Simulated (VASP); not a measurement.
# P: layer in an electric field

P, sheet, 8 atoms in the cell. PBE; PAW potentials P (PBE set).

Vacuum (Å): 24; k-point spacing in the plane (1/Å): 0.16; Starting cell: layer relaxed first with the same functional; Layers: 2; Field step (eV/Å): 0.01.

## Input

INCAR.step1:
```
  PREC = Accurate
  ENCUT = 460
  EDIFF = 1E-8
  ISMEAR = 0
  SIGMA = 0.02
  LREAL = False
  LASPH = True
  ALGO = Normal
  NELM = 150
  LWAVE = False
  LCHARG = False
  GGA = PE
  KPAR = 4
  LDIPOL = True
  IDIPOL = 3
  DIPOL = 0.5 0.5 0.5
  AMIN = 0.01
  EFIELD = -0.01
```

INCAR.step2, as INCAR.step1 but for:
```
- EFIELD = -0.01
```

INCAR.step3 changes the same tag again: EFIELD = 0.01.

KPOINTS:
```
Automatic mesh
0
Gamma
  9 12 1
  0 0 0
```

POSCAR:
```
P
1.0
    4.6259503627      0.0000000000      0.0000000000
    0.0000000000      3.3013654694      0.0000000000
    0.0000000000      0.0000000000     31.1964492094
P
8
Direct
    0.0000000000      0.0000000000      0.3846591617
    0.1785192591      0.0000000000      0.4520066842
    0.6785192591      0.5000000000      0.3846591617
    0.5000000000      0.5000000000      0.4520066842
    0.5000000000      0.0000000000      0.5479933158
    0.6785192591      0.0000000000      0.6153408383
    1.1785192591      0.5000000000      0.5479933158
    1.0000000000      0.5000000000      0.6153408383
```

Commands (each step's output is kept before the next begins):
```
cat potpaw_PBE.64/P/POTCAR > POTCAR
cp INCAR.step1 INCAR
mpirun -np 4 vasp_std > vasp.out
rm WAVECAR CHG
cp INCAR.step2 INCAR
mpirun -np 4 vasp_std > vasp.out
rm WAVECAR CHG
cp INCAR.step3 INCAR
mpirun -np 4 vasp_std > vasp.out
```

## Result

- Polarisability along the normal (Å³ per cell): 11.31
- 4 pi alpha over area (Å): 9.31

Field series:

| EFIELD (eV/Å) | dipole along z (e Å, as printed) | gap on the mesh (eV) |
|---|---|---|
| -0.010 | -0.0079 | 0.021 |
| 0.000 | -0.0000 | 0.021 |
| 0.010 | 0.0079 | 0.021 |

Limits: The ions are held, so this is the electronic part of the response; the two layers are stacked at a typed spacing and shift, which needn't be a natural stacking, and only the single layer was relaxed.

VASP 6.6.1 took 493 s on 4 cores (Intel Xeon Platinum 8488C (Sapphire Rapids)), a shared host.
